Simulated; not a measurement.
ZnIn₂O₄ (Fd-3m) at 2 levels of theory

One geometry, relaxed with PBE; plane waves with PAW potentials, scalar-relativistic. No spin polarisation. Gaps are the least over mesh and band path; pressure is positive in compression.

```xyz
14
Lattice="0.0000 4.5216 4.5216 4.5216 0.0000 4.5216 4.5216 4.5216 0.0000" Properties=species:S:1:pos:R:3 pbc="T T T"
Zn    0.0000    0.0000    0.0000
Zn    2.2608    2.2608    2.2608
In    5.6520    5.6520    5.6520
In    3.3912    5.6520    3.3912
In    5.6520    3.3912    3.3912
In    3.3912    3.3912    5.6520
O     7.8577    5.7072    5.7072
O     5.7072    5.7072    7.8577
O     5.7072    7.8577    5.7072
O     7.8577    7.8577    7.8577
O     5.5969    3.4464    5.5969
O     5.5969    5.5969    3.4464
O     3.4464    3.4464    3.4464
O     3.4464    5.5969    5.5969
```

```json
{"level": "PBE", "cutoff (eV)": "420", "k mesh": "6×6×6", "gap (eV)": "1.19", "pressure (GPa)": "0.0"}
```

Q: What comes out on the same cell with PBEsol?

A:
| level | cutoff (eV) | k mesh | gap (eV) | pressure (GPa) |
| --- | --- | --- | --- | --- |
| PBEsol | 420 | 6×6×6 | 1.09 | -5.7 |

The cell was found from a proposed guess, not taken from experiment.

Wall time of the runs with 14 atoms in the input, where recorded: PBE cell relaxation (2 runs), 19 to 55 s each; PBEsol single point, 74 s; PBE single point, 82 s. They ran on one thread of Intel Xeon Platinum 8375C (Ice Lake). Each time covers all that its run computed. The hosts were shared, and the program was a development build.
